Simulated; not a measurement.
**HfSSe: the band gap up the ladder of functionals**

One table from this session's results is given with a row withheld; the runs are named, their logs left out.

The runs shown are made with an electronic-structure code. PAW datasets, plane waves. Values at 0 K without nuclear motion; spin polarisation is off, and the phase may be a hypothetical one.

### The system as given

The cell was relaxed beforehand with r2SCAN.

The sheet's in-plane cell has a = 3.605 Å, b = 3.605 Å (γ = 120.0°), and its outermost atoms lie 3.21 Å apart along the normal. Hf has 3 S at 2.56 Å and 3 Se at 2.70 Å; S has 3 Hf at 2.56 Å; Se has 3 Hf at 2.70 Å.

The structure in full:

```xyz
3
Lattice="3.6046 0.0000 0.0000 -1.8023 3.1217 0.0000 0.0000 0.0000 31.1270" Properties=species:S:1:pos:R:3 pbc="T T F"
Hf    0.0000    2.0811    9.0730
S     1.8023    1.0406   10.5704
Se    1.8023    1.0406    7.3566
```
Two periodic directions, a and b.

Set-up of the first run:

Input file input.yaml:

```yaml
crystal:
  lattice:
    - [3.6046180682, 0.0, 0.0]
    - [-1.8023090341, 3.121690818, 0.0]
    - [0.0, 0.0, 31.1269876384]
  atoms:
    - { symbol: Hf, position: [0.3333333333, 0.6666666667, 0.2914821514] }
    - { symbol: S, position: [0.6666666667, 0.3333333333, 0.3395893081] }
    - { symbol: Se, position: [0.6666666667, 0.3333333333, 0.2363430271] }
  periodic: [true, true, false]
kpoints:
  mp_grid: { grid: [12, 12, 1] }
  band_path:
    path:
      - [0, 0, 0]
      - [0.5, 0, 0]
      - [0.3333333333333, 0.3333333333333, 0]
      - [0, 0, 0]
    npoints: 10
hamiltonian:
  xc: pbe
scf:
  occupations: { method: fermi_dirac, width: 0.02 }
  n_extra_bands: 4
output:
  forces: true
  stress: true
  eigenvalues: true
  write_density: true
  write_potential: true
  elf: true
  volumetric_format: npy
```

The run is started by

```sh
$ dft run input.yaml --threads 2 --pin off --max-ram 20275MiB --backend cpu --events-out ev --progress --plain --runs-dir out
```

Among the steps run: PBE band path; Single point with r2SCAN; HSE06; Single point with PBE+SOC; PBE0; LDA at the same geometry; Single point with HSE06+SOC; r2SCAN0; Single point with LC-ωPBE.

One of the session's tables, all rows but one given; the rest of the session is left out.

```
    level  gap (eV)
      PBE         ?
   r2SCAN      1.29
    HSE06      1.75
  PBE+SOC      0.91
     PBE0      2.44
      LDA      0.86
HSE06+SOC      1.66
  r2SCAN0      2.66
  LC-ωPBE      6.22
```

Estimate the missing values for PBE.

As computed: gap (eV): 0.97. In the column «gap (eV)» it lies between PBE+SOC (0.91) and r2SCAN (1.29).

Meshes: PBE 12×12×1, r2SCAN 12×12×1, HSE06 6×6×1, PBE+SOC 12×12×1, PBE0 6×6×1, LDA 12×12×1, HSE06+SOC 6×6×1, r2SCAN0 6×6×1, LC-ωPBE 6×6×1.

Against HSE06, PBE is short by 0.78 eV, at 56 % of it, and r2SCAN 74 %. PBE0 lies 0.69 eV above HSE06, which differs from it by screening the long-range exchange.

Caveats from the session: Warnings in the runs' records: stress scf threshold loose, stress exchange threshold loose, xc potential rough in thin density.

Cost: 9 timed runs behind this (inputs of 3 atoms) took 8 s to 2.3 min of wall time each (median 97 s), on 2 threads of AMD EPYC 7R13 (Zen 3), plus one NVIDIA H100 GPU for 6 of the runs. Of these: LDA single point, 8 s on 2 threads; PBE band structure, 11 s on 2 threads; r2SCAN single point, 19 s on 2 threads; r2SCAN0 single point, 1.7 min on one NVIDIA H100 GPU, with 2 threads; HSE06 single point, 1.8 min on one NVIDIA H100 GPU, with 2 threads; LC-wPBE single point, 1.9 min on one NVIDIA H100 GPU, with 2 threads. The times give a sense of scale, and aren't a controlled comparison. The hosts were shared with other jobs. The program was a development build.
